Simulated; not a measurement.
The calculation used DFT PBE, scalar-relativistic, plane waves, PAW. Settings: cutoff 420 eV, Γ-centred meshes spaced at most about 0.3 Å⁻¹, and about 0.25 Å⁻¹ or finer for metals (2π included), Gaussian smearing. No spin polarisation.

Each guess is relaxed in cell and atoms at zero pressure, on a coarse mesh first where it starts far from rest and then on a converged one. The steps can't lower the symmetry of the start, but it can rise. Energies are static (0 K, no zero-point motion).

Two unrelaxed guesses for Sc₃GaN₄:

A.

Space group Pm-3m (No. 221). a = 4.864 Å, b = 4.864 Å, c = 4.864 Å, α = 90.00°, β = 90.00°, γ = 90.00°
```csv
atom,site,symmetry,x,y,z
Sc,3c,4/mm.m,0.5000,0.0000,0.5000
Ga,1a,m-3m,0.0000,0.0000,0.0000
N,1b,m-3m,0.5000,0.5000,0.5000
N,3d,4/mm.m,0.0000,0.5000,0.0000
```

B.

Space group P4/mmm (No. 123). a = 3.439 Å, b = 3.439 Å, c = 9.727 Å, α = 90.00°, β = 90.00°, γ = 90.00°
| atom | site | symmetry | x | y | z |
| --- | --- | --- | --- | --- | --- |
| Sc | 2g | 4mm | 0.0000 | 0.0000 | 0.7500 |
| Sc | 1d | 4/mmm | 0.5000 | 0.5000 | 0.5000 |
| Ga | 1c | 4/mmm | 0.5000 | 0.5000 | 0.0000 |
| N | 1a | 4/mmm | 0.0000 | 0.0000 | 0.0000 |
| N | 2h | 4mm | 0.5000 | 0.5000 | 0.2500 |
| N | 1b | 4/mmm | 0.0000 | 0.0000 | 0.5000 |

Question: Do they relax into the same structure? If not, which is lower?

Answer: No. B ends lower, by 16 meV/atom. A: Pm-3m at 14.4 Å³/atom → Pm-3m at 11.2 Å³/atom; B: P4/mmm at 14.4 Å³/atom → P4/mmm at 11.1 Å³/atom. Counting N atoms around Ga and Sc (those within 1.25 times the shortest such distance or 1.15 times the sum of covalent radii), the end of A and the end of B both have Sc 6, Ga 6. End of A. Conventional cell: a = 4.470 Å. Around Sc lie 6 N at 2.24 Å, 4 Ga at 3.16 Å and 8 Sc at 3.16 Å; Ga has 6 N at 2.24 Å and 12 Sc at 3.16 Å; N on a site of symmetry m-3m is surrounded by 6 Sc at 2.24 Å; 1 more site not described. End of B. Conventional cell: a = 3.164 Å, c = 8.897 Å. Around Sc on a site of symmetry 4mm lie 6 N at 2.17–2.28 Å and 4 Ga at 3.11 Å; Ga has 6 N at 2.18–2.24 Å and 8 Sc at 3.11 Å; N on a site of symmetry 4/mmm is surrounded by 2 Sc at 2.17 Å and 4 Ga at 2.24 Å; 3 more sites not described.

Ends held by symmetry can be saddle points. For metals, differences of a few meV/atom aren't resolved.
